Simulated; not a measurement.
**MoC (element-swapped structure): how the settings move a single-point run**

Aim: see which settings change the result for MoC (element-swapped structure), by how much, and at what cost.

Computed with an electronic-structure code (reference: DFT r2SCAN, plane waves, PAW, scalar-relativistic, no spin polarisation, unless a step's input says otherwise).

### 1 The starting structure

The structure is hexagonal, space group P-6m2 (No. 187). The conventional cell has a = 2.839 Å, b = 2.839 Å, c = 2.772 Å, α = 90.00°, β = 90.00°, γ = 120.00°. Mo (site symmetry -6m2) has 6 C at 2.15 Å as nearest neighbours. C (site symmetry -6m2) has 6 Mo at 2.15 Å as nearest neighbours.

Coordinates:

```
CELL_PARAMETERS angstrom
1.41940 2.45847 0.00000
-1.41940 2.45847 0.00000
0.00000 0.00000 2.77246
ATOMIC_POSITIONS crystal
Mo 0.00000 0.00000 0.00000
C 0.66667 0.66667 0.50000
```

### 2 Reference

input.yaml

```yaml
crystal:
  lattice:
    - [1.419397, 2.458466, 0.0]
    - [-1.419397, 2.458466, 0.0]
    - [0.0, 0.0, 2.772464]
  atoms:
    - { symbol: Mo, position: [0.0, 0.0, 0.0] }
    - { symbol: C, position: [0.66667, 0.66666, 0.5] }
  symmetry: { tolerance: 0.0003 }
kpoints:
  mp_grid: { grid: [7, 7, 6], shift: [0, 0, 0] }
magnetization:
  spin_polarized: false
scf:
  occupations: { method: fermi_dirac }
hamiltonian:
  pseudopotentials: { kind: paw }
  xc: r2scan
basis:
  ecutwfc: 500
output:
  forces: true
  stress: true
  eigenvalues: true
```

Command:

```sh
> dft run input.yaml --threads 1 --pin off --max-ram 2560MiB --backend cpu --events-out ev --progress --plain --runs-dir out
```

Standard output (excerpt; [...] marks lines left out):

```text
Warning: the atoms were moved onto the symmetric positions of the space group found under crystal.symmetry.tolerance 3.0e-4 (fractional; no operation is sought that the atoms, as they stand in a round, miss by more than twice it, and no atom is moved by as much as it), and the run uses [...]
Warning: RAYON_NUM_THREADS=1 ignored (pool sized by the plan → 1); use --threads N
[...]
Pseudopotentials: kind: paw
Pseudopotential: Mo, paw, valence charge 14, recommended cutoff 500 eV (meta_gga), Mo.paw
Pseudopotential: C, paw, valence charge 4, recommended cutoff 500 eV (meta_gga), C.paw
Functional definition: r2SCAN
[...]
Crystal: 2 atoms, lattice volume = 19.349 Å³
Basis set: ecut = 500 eV, 515 PW (Γ), exchange–correlation on 96×96×96 points (64 copies of the dense FFT grid, shifted against one another)
Bands: 13, of which v1, the nominal top of the filled ones, is band 9 counted from 1 (8 counted from 0)
Symmetry: 12 space group operations
Space group: P-6m2 (ITA 187), of the structure as read, at distance tolerance 8.1e-4 Å
k-points: 32 of 294 (time reversal used)
[...]
SCF iter   1: F=—  HF=-5219.417718 eV  |F-HF|=—  |Δ(HF+E_count)|=         —  Δρ=1.27e-2  dr2=1.07e-2  dr2_τ=1.58e-1  ethr=1.77e-3  ⟨swp⟩=5.2  Hψ=2335  notcnv=0
[...]
SCF iter   7: F=-5219.473864 eV  HF=-5219.473864 eV  |F-HF|=1.37e-9  |Δ(HF+E_count)|=   8.12e-8  Δρ=2.87e-6  dr2=7.23e-10  dr2_τ=1.25e-10  ethr=1.79e-10  ⟨swp⟩=2.8  Hψ=1556  notcnv=0
[...]
SCF converged after 7 iterations
Free energy (F): -5219.473864 eV
[...]
E sigma→0 (E₀):  -5219.466333 eV
Entropy (-TS):   -0.015062 eV (-7.531 meV/atom)
Fermi energy:    20.782608 eV
[...]
--- Forces (eV/Å), atoms counted from 1 ---
  atom   1  Mo     0.00000000     0.00000000     0.00000000
  atom   2  C      0.00000000     0.00000000     0.00000000
[...]
--- Stress (GPa, compression-positive) ---
       29.186008       0.000000       0.000000
        0.000000      29.186008       0.000000
        0.000000       0.000000      24.735498
  P = ⅓ Tr σ = 27.7025 GPa (277.025 kbar)
--- Band table (eV; the first three rows and the last of 32) ---
  k-point 0: bands = ["-42.2414", "-15.2004", "-15.0406", "-15.0406", "6.3065", "16.2226", "17.1497", "17.1497", "21.2219", "23.4908", "23.4908", "26.7588", "26.7588"]
[...]
```

Wall time 4 s (1 thread of Arm Neoverse V2, shared host); peak memory 0.33 GiB.

### 3 Variant: n_extra_bands 8, hubbard.sites [{species: Mo, l: d, u_eff: 2.0}], hubbard.double_counting fll, ecutwfc 51.4 Ry

Changes to input.yaml since step 2:

```diff
@@ -15,2 +15,3 @@
   occupations: { method: fermi_dirac }
+  n_extra_bands: 8
 hamiltonian:
@@ -18,4 +19,5 @@
   xc: r2scan
+  hubbard: { sites: [{ species: Mo, l: d, u_eff: 2.0 }], double_counting: fll }
 basis:
-  ecutwfc: 500
+  ecutwfc: "51.4 Ry"
 output:
@@ -24 +26,5 @@
   eigenvalues: true
+  write_density: true
+  write_potential: true
+  elf: true
+  volumetric_format: npy
```

Command:

```sh
> dft run input.yaml --threads 1 --pin off --max-ram 2560MiB --backend cpu --events-out ev --progress --plain --runs-dir out
```

Standard output (excerpt; [...] marks lines left out):

```text
Warning: the atoms were moved onto the symmetric positions of the space group found under crystal.symmetry.tolerance 3.0e-4 (fractional; no operation is sought that the atoms, as they stand in a round, miss by more than twice it, and no atom is moved by as much as it), and the run uses [...]
Warning: RAYON_NUM_THREADS=1 ignored (pool sized by the plan → 1); use --threads N
Mo: projections on atomic orbitals take those of the free atom [Ar 3d10] 4s2 4p6 4d5 5s1, of charge +0.00 (hamiltonian.pseudopotentials.projection_atoms); the dataset's partial waves leave at most 6.0e-6 of an orbital's norm unspanned inside its sphere
C: projections on atomic orbitals take those of the free atom [He] 2s2 2p2, of charge +0.00 (hamiltonian.pseudopotentials.projection_atoms); the dataset's partial waves leave at most 3.7e-9 of an orbital's norm unspanned inside its sphere
scf.n_extra_bands = 8 over 9 filled bands (N_el = 18.0): the run solves 17 bands
[...]
[... 1 set-up line as earlier in the session ...]
[...]
SCF iter   1: F=—  HF=-5219.222742 eV  |F-HF|=—  |Δ(HF+E_count)|=         —  Δρ=1.96e-1  dr2=1.01e1  dr2_τ=9.14e-1  ethr=3.10e-3  ⟨swp⟩=5.2  Hψ=2963  notcnv=0  defer=1
[...]
SCF iter   8: F=-5216.997085 eV  HF=-5216.997085 eV  |F-HF|=1.94e-9  |Δ(HF+E_count)|=   8.09e-9  Δρ=4.40e-6  dr2=3.76e-9  dr2_τ=2.51e-10  ethr=2.75e-10  ⟨swp⟩=5.9  Hψ=2540  notcnv=0
[...]
SCF converged after 8 iterations
Free energy (F): -5216.997085 eV
[...]
E sigma→0 (E₀):  -5216.989521 eV
Entropy (-TS):   -0.015128 eV (-7.564 meV/atom)
Fermi energy:    20.762018 eV
[...]
--- Forces (eV/Å), atoms counted from 1 ---
  atom   1  Mo    -0.00000000    -0.00000000     0.00000000
  atom   2  C      0.00000000    -0.00000000     0.00000000
[...]
--- Stress (GPa, compression-positive) ---
       29.222168       0.000000       0.000000
        0.000000      29.222168       0.000000
        0.000000       0.000000      24.603915
  P = ⅓ Tr σ = 27.6828 GPa (276.828 kbar)
--- Band table (eV; the first three rows and the last of 32) ---
  k-point 0: bands = ["-42.2525", "-15.2123", "-15.0494", "-15.0494", "6.3116", "16.1078", "17.1207", "17.1207", "21.2323", "23.6017", "23.6017", "26.7487", "26.7487", "28.7829", "37.4311", "38.8401", "38.8401"]
[...]
Occupation matrices written to <dir>
```

Run time: 7.5 s. Hardware: 1 thread of Arm Neoverse V2, shared host; peak memory 0.36 GiB.

Changing the band count, Hubbard U and cutoff moves the energy by +1.24 eV/atom. The U term adds an energy of its own, so the shift says nothing about which run is better.

### 4 Variant: symmetry.detect false, tolerance left out, spin_polarized left out

Changes to input.yaml since step 2:

```diff
@@ -8,7 +8,5 @@
     - { symbol: C, position: [0.66667, 0.66666, 0.5] }
-  symmetry: { tolerance: 0.0003 }
+  symmetry: { detect: false }
 kpoints:
   mp_grid: { grid: [7, 7, 6], shift: [0, 0, 0] }
-magnetization:
-  spin_polarized: false
 scf:
@@ -24 +22,5 @@
   eigenvalues: true
+  write_density: true
+  write_potential: true
+  elf: true
+  volumetric_format: npy
```

Command:

```sh
> dft run input.yaml --threads 1 --pin off --max-ram 2560MiB --backend cpu --events-out ev --progress --plain --runs-dir out
```

Standard output (excerpt; [...] marks lines left out):

```text
Warning: RAYON_NUM_THREADS=1 ignored (pool sized by the plan → 1); use --threads N
[...]
[... 4 set-up lines as earlier in the session ...]
[...]
Crystal: 2 atoms, lattice volume = 19.349 Å³
Basis set: ecut = 500 eV, 515 PW (Γ), exchange–correlation on 96×96×96 points (64 copies of the dense FFT grid, shifted against one another)
Bands: 13, of which v1, the nominal top of the filled ones, is band 9 counted from 1 (8 counted from 0)
Symmetry: 1 space group operations
k-points: 148 of 294 (time reversal used)
[...]
SCF iter   1: F=—  HF=-5219.417679 eV  |F-HF|=—  |Δ(HF+E_count)|=         —  Δρ=1.27e-2  dr2=1.07e-2  dr2_τ=1.58e-1  ethr=1.77e-3  ⟨swp⟩=5.3  Hψ=10808  notcnv=0
[...]
SCF iter   7: F=-5219.473864 eV  HF=-5219.473864 eV  |F-HF|=1.37e-9  |Δ(HF+E_count)|=   8.05e-8  Δρ=2.88e-6  dr2=7.28e-10  dr2_τ=1.26e-10  ethr=1.75e-10  ⟨swp⟩=6.0  Hψ=11647  notcnv=0
[...]
SCF converged after 7 iterations
Free energy (F): -5219.473864 eV
[...]
E sigma→0 (E₀):  -5219.466333 eV
Entropy (-TS):   -0.015062 eV (-7.531 meV/atom)
Fermi energy:    20.782608 eV
[...]
--- Forces (eV/Å), atoms counted from 1 ---
  atom   1  Mo     0.00025398    -0.00013999     0.00000170
  atom   2  C     -0.00025532     0.00014232     0.00000210
[...]
--- Stress (GPa, compression-positive) ---
       29.186372      -0.000934       0.000000
       -0.000934      29.185648       0.000000
        0.000000      -0.000000      24.735502
  P = ⅓ Tr σ = 27.7025 GPa (277.025 kbar)
--- Band table (eV; the first three rows and the last of 148) ---
  k-point 0: bands = ["-42.2414", "-15.2004", "-15.0406", "-15.0406", "6.3065", "16.2226", "17.1497", "17.1498", "21.2219", "23.4908", "23.4908", "26.7587", "26.7589"]
[...]
```

It took 14 s on 1 thread of Arm Neoverse V2, shared host; peak memory 0.39 GiB.

With the changed use of symmetry and spin polarisation the energy stays within 0.5 meV/atom: both runs are without spin polarisation.

### 5 Changed: eigensolver.kind davidson

Changes to input.yaml since step 2:

```diff
@@ -15,2 +15,3 @@
   occupations: { method: fermi_dirac }
+  eigensolver: { kind: davidson }
 hamiltonian:
@@ -24 +25,5 @@
   eigenvalues: true
+  write_density: true
+  write_potential: true
+  elf: true
+  volumetric_format: npy
```

Command:

```sh
> dft run input.yaml --threads 1 --pin off --max-ram 2560MiB --backend cpu --events-out ev --progress --plain --runs-dir out
```

Standard output (excerpt; [...] marks lines left out):

```text
Warning: the atoms were moved onto the symmetric positions of the space group found under crystal.symmetry.tolerance 3.0e-4 (fractional; no operation is sought that the atoms, as they stand in a round, miss by more than twice it, and no atom is moved by as much as it), and the run uses [...]
Warning: RAYON_NUM_THREADS=1 ignored (pool sized by the plan → 1); use --threads N
[...]
[... 4 set-up lines as earlier in the session ...]
[...]
Crystal: 2 atoms, lattice volume = 19.349 Å³
Basis set: ecut = 500 eV, 515 PW (Γ), exchange–correlation on 96×96×96 points (64 copies of the dense FFT grid, shifted against one another)
Bands: 13, of which v1, the nominal top of the filled ones, is band 9 counted from 1 (8 counted from 0)
[... 2 set-up lines as earlier in the session ...]
k-points: 32 of 294 (time reversal used)
[...]
SCF iter   1: F=—  HF=-5219.417307 eV  |F-HF|=—  |Δ(HF+E_count)|=         —  Δρ=1.28e-2  dr2=1.08e-2  dr2_τ=1.58e-1  ethr=1.77e-3  ⟨swp⟩=5.0  Hψ=1642  notcnv=0
[...]
SCF iter   6: F=-5219.473864 eV  HF=-5219.473864 eV  |F-HF|=4.16e-8  |Δ(HF+E_count)|=   1.05e-6  Δρ=2.27e-5  dr2=5.17e-8  dr2_τ=1.66e-8  ethr=1.00e-8  ⟨swp⟩=3.0  Hψ=872  notcnv=0
[...]
SCF converged after 6 iterations
Free energy (F): -5219.473864 eV
[...]
E sigma→0 (E₀):  -5219.466333 eV
Entropy (-TS):   -0.015063 eV (-7.531 meV/atom)
Fermi energy:    20.782640 eV
[...]
--- Forces (eV/Å), atoms counted from 1 ---
  atom   1  Mo     0.00000000    -0.00000000     0.00000000
  atom   2  C     -0.00000000     0.00000000     0.00000000
[...]
--- Stress (GPa, compression-positive) ---
       29.187052      -0.000000       0.000000
       -0.000000      29.187052       0.000000
        0.000000       0.000000      24.735272
  P = ⅓ Tr σ = 27.7031 GPa (277.031 kbar)
--- Band table (eV; the first three rows and the last of 32) ---
  k-point 0: bands = ["-42.2413", "-15.2002", "-15.0405", "-15.0405", "6.3064", "16.2227", "17.1498", "17.1498", "21.2218", "23.4908", "23.4908", "26.7587", "26.7587"]
[...]
```

Run time: 5.1 s. Hardware: 1 thread of Arm Neoverse V2, shared host; peak memory 0.32 GiB.

Same state: the changed solver leaves the energy within 0.5 meV/atom.

### 6 Changed: eigensolver.kind davidson, hubbard.sites [{species: Mo, l: d, u_eff: 4.0}], hubbard.double_counting fll, accuracy low

Changes to input.yaml since step 2:

```diff
@@ -15,2 +15,3 @@
   occupations: { method: fermi_dirac }
+  eigensolver: { kind: davidson }
 hamiltonian:
@@ -18,2 +19,3 @@
   xc: r2scan
+  hubbard: { sites: [{ species: Mo, l: d, u_eff: 4.0 }], double_counting: fll }
 basis:
@@ -24 +26,2 @@
   eigenvalues: true
+accuracy: low
```

Command:

```sh
> dft run input.yaml --threads 1 --pin off --max-ram 2560MiB --backend cpu --events-out ev --progress --plain --runs-dir out
```

Standard output (excerpt; [...] marks lines left out):

```text
Warning: the atoms were moved onto the symmetric positions of the space group found under crystal.symmetry.tolerance 3.0e-4 (fractional; no operation is sought that the atoms, as they stand in a round, miss by more than twice it, and no atom is moved by as much as it), and the run uses [...]
settings of this run that can trade accuracy for cost: accuracy: low. Do not mix this run's numbers with those of runs without the same settings; the input reference describes each key
Warning: RAYON_NUM_THREADS=1 ignored (pool sized by the plan → 1); use --threads N
Mo: projections on atomic orbitals take those of the free atom [Ar 3d10] 4s2 4p6 4d5 5s1, of charge +0.00 (hamiltonian.pseudopotentials.projection_atoms); the dataset's partial waves leave at most 6.0e-6 of an orbital's norm unspanned inside its sphere
C: projections on atomic orbitals take those of the free atom [He] 2s2 2p2, of charge +0.00 (hamiltonian.pseudopotentials.projection_atoms); the dataset's partial waves leave at most 3.7e-9 of an orbital's norm unspanned inside its sphere
[...]
SCF iter   8: F=-5214.516046 eV  HF=-5214.516046 eV  |F-HF|=7.13e-9  |Δ(HF+E_count)|=   6.01e-8  Δρ=1.03e-5  dr2=1.59e-8  dr2_τ=7.53e-9  ethr=2.15e-9  ⟨swp⟩=3.0  Hψ=815  notcnv=0
[...]
SCF converged after 8 iterations
Free energy (F): -5214.516046 eV
[...]
E sigma→0 (E₀):  -5214.508395 eV
Entropy (-TS):   -0.015302 eV (-7.651 meV/atom)
Fermi energy:    20.740391 eV
[...]
--- Forces (eV/Å), atoms counted from 1 ---
  atom   1  Mo     0.00000000     0.00000000     0.00000000
  atom   2  C     -0.00000000    -0.00000000     0.00000000
[...]
--- Stress (GPa, compression-positive) ---
       29.338058      -0.000000       0.000000
        0.000000      29.338058       0.000000
        0.000000       0.000000      24.510979
  P = ⅓ Tr σ = 27.7290 GPa (277.290 kbar)
--- Band table (eV; the first three rows and the last of 32) ---
  k-point 0: bands = ["-42.2638", "-15.2239", "-15.0583", "-15.0583", "6.3180", "15.9588", "17.0858", "17.0858", "21.2458", "23.7388", "23.7388", "26.7375", "26.7375"]
[...]
Occupation matrices written to <dir>
settings of this run that can trade accuracy for cost: accuracy: low. Do not mix this run's numbers with those of runs without the same settings; the input reference describes each key
```

It took 4.5 s on 1 thread of Arm Neoverse V2, shared host; peak memory 0.29 GiB.

Changing the solver, Hubbard U and accuracy level moves the energy by +2.48 eV/atom. The U term adds an energy of its own, so the shift says nothing about which run is better.

### 7 All runs together

| run | ending | energy change | pressure (GPa) | gap (eV) | force (eV/Å) | cycles | time |
| --- | --- | --- | --- | --- | --- | --- | --- |
| reference | converged | 0 | 27.7 | 0.00 | 0.00 | 7 | 4 s |
| 1: n_extra_bands 8, hubbard.sites [{species: Mo, l: d, u_eff: 2.0}], hubbard.double_counting fll, ecutwfc 51.4 Ry | converged | +1.24 eV/atom (U changed: no physical gain or loss) | 27.7 | 0.00 | 0.00 | 8 | 7.5 s |
| 2: symmetry.detect false, tolerance left out, spin_polarized left out | converged | 0.0 meV/atom | 27.7 | 0.00 | 0.00 | 7 | 14 s |
| 3: eigensolver.kind davidson | converged | 0.0 meV/atom | 27.7 | 0.00 | 0.00 | 6 | 5.1 s |
| 4: eigensolver.kind davidson, hubbard.sites [{species: Mo, l: d, u_eff: 4.0}], hubbard.double_counting fll, accuracy low | converged | +2.48 eV/atom (U changed: no physical gain or loss) | 27.7 | 0.00 | 0.00 | 8 | 4.5 s |

Times don't compare one to one where runs were asked for different outputs or read a saved state (see the inputs); cycles may leave out searches for a lower state.

Residual by cycle in the longest SCF loop of each run; runs are numbered as in the table. The quantity is the density residual dr2, in eV.

| cycle | reference | run 1 | run 2 | run 3 | run 4 |
| --- | --- | --- | --- | --- | --- |
| 1 | 0.0107 | 10.1 | 0.0107 | 0.0108 | 10.1 |
| 2 | 0.00294 | 0.817 | 0.00295 | 0.00306 | 0.951 |
| 3 | 0.00165 | 0.0536 | 0.00165 | 0.00163 | 0.0972 |
| 4 | 1.2e-4 | 0.00389 | 1.2e-4 | 1.0e-4 | 0.00464 |
| 5 | 2.2e-6 | 7.8e-4 | 2.1e-6 | 1.8e-6 | 0.00172 |
| 6 | 3.2e-8 | 1.8e-6 | 3.1e-8 | 5.2e-8 | 7.6e-6 |
| 7 | 7.2e-10 | 4.9e-8 | 7.3e-10 | - | 3.9e-7 |
| 8 | - | 3.8e-9 | - | - | 1.6e-8 |

What this shows: Of the converged runs whose energies compare with the reference's, none moves it noticeably. A changed U is a change of model: its shifts are not errors of convergence. The structure is not at rest: the sound run finds 28 GPa, so these are no properties of the relaxed crystal. The reference has no spin polarisation; with Mo present, a magnetic state may lie lower.

The reference is no final answer either: its mesh is coarse for a cell with so small a gap or none; the structure is made up and not relaxed.
